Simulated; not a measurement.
CsRe: convergence with smearing width

Input of the first run (smearing width 0.3 eV); the others differ in this setting and in those tied to it:

The input input.yaml:

```yaml
crystal:
  lattice:
    - [0.0, 3.42230239, 3.42230239]
    - [3.42230239, 0.0, 3.42230239]
    - [3.42230239, 3.42230239, 0.0]
  atoms:
    - { symbol: Cs, position: [0.25, 0.25, 0.25] }
    - { symbol: Re, position: [0.5, 0.5, 0.5] }
hamiltonian:
  xc: pbe
  pseudopotentials: { kind: paw_fr }
magnetization:
  noncollinear: true
  spin_orbit: true
kpoints:
  mp_grid: { grid: [6, 6, 6] }
scf:
  occupations: { method: gaussian, width: 0.3 }
output:
  forces: true
  stress: true
  eigenvalues: true
```

Potentials or basis: built-in PAW.

Command:

```bash
$ dft run input.yaml --threads 2 --pin off --max-ram 5632MiB --backend cpu --events-out ev --progress --plain --runs-dir out
```

The cell was built by a generator and needn't be a form met in nature.

Hardware: 2 threads of Arm Neoverse V1 (shared host).

Problem. The values tried are 0.3 eV, 0.2 eV, 0.15 eV, 0.1 eV, 0.05 eV, 0.025 eV, 0.01 eV, 0.005 eV, loosest first. From which on does the pressure stay within 0.1 GPa of the tightest run that finished?

Solution. From 0.05 eV on.

| smearing width | energy less the tightest run, at zero smearing (meV/atom) | pressure (GPa) | SCF cycles | CPU time (s) | peak memory (GiB) |
| --- | --- | --- | --- | --- | --- |
| 0.3 eV | 5.14 | 0.27 | 9 | 12 | 0.53 |
| 0.2 eV | 2.68 | 0.04 | 9 | 12 | 0.53 |
| 0.15 eV | 1.06 | -0.06 | 9 | 12 | 0.53 |
| 0.1 eV | -0.11 | -0.11 | 9 | 12 | 0.53 |
| 0.05 eV | -0.11 | -0.06 | 9 | 11 | 0.53 |
| 0.025 eV | -0.04 | -0.01 | 7 | 11 | 0.52 |
| 0.01 eV | -0.03 | 0.00 | 7 | 11 | 0.52 |
| 0.005 eV | 0.00 | -0.01 | 7 | 11 | 0.52 |

Against the tightest run, the energy stays within 1 meV/atom from 0.1 eV on. Narrower smearing needs a denser k mesh, so at a fixed mesh the narrowest width isn't the most accurate. The tightest run that finished is the yardstick and may itself not be fully converged.
